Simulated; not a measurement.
## Two states of CuNiS$_{2}$

```yaml
crystal:
  lattice:
    - [3.22021, 5.13806, 0.00000]
    - [3.22021, -5.13806, 0.00000]
    - [1.93187, 0.00000, -4.50740]
  atoms:
    - { symbol: Cu, position: [0.99668, 0.00332, 0.75000] }
    - { symbol: Cu, position: [0.00332, 0.99668, 0.25000] }
    - { symbol: Ni, position: [0.35720, 0.64280, 0.75000] }
    - { symbol: Ni, position: [0.64280, 0.35720, 0.25000] }
    - { symbol: S, position: [0.30580, 0.08620, 0.89320] }
    - { symbol: S, position: [0.91380, 0.69420, 0.60680] }
    - { symbol: S, position: [0.69420, 0.91380, 0.10680] }
    - { symbol: S, position: [0.08620, 0.30580, 0.39320] }
```

Method: r2SCAN, with U = 3.2 eV and J = 0.78 eV on Cu d, U = 6.63 eV and J = 0.56 eV on Ni d (all-electron-ortho-atomic projectors); PAW, plane waves to 500 eV, 4×4×4 Γ-centred mesh, methfessel-paxton occupations (width 0.0196 eV), atoms fixed.

State A: Ni3 up, Ni4 up (collinear spin). State B: Ni3 up, Ni4 down (collinear spin).

Which state is lower, and how do they differ?

They are level within 1 meV an atom.

```json
{"state": "A", "free energy (meV/atom)": "0.5", "largest moment in a small sphere (μB)": "1.97", "net moment (μB/cell)": "2.59", "gap on mesh (eV)": "metal", "pressure (GPa)": "12.3", "largest force (eV/Å)": "5.62"}
{"state": "B", "free energy (meV/atom)": "0.0", "largest moment in a small sphere (μB)": "1.98", "net moment (μB/cell)": "0.55", "gap on mesh (eV)": "metal", "pressure (GPa)": "12.3", "largest force (eV/Å)": "5.71"}
```

Origin: a known structure type with other elements, at an estimated volume, so it need not be a known compound. Caveats: another magnetic order, which this cell may not hold, can open a gap; the k mesh is coarse if the cell is a metal; atoms or cell far from equilibrium; the state breaks the symmetry of the cell.

Cost: of two timed runs behind this (inputs of 8 atoms), the shorter took 11 min of wall time and the longer 26 min, on one thread (processor not recorded). The program was a development build.
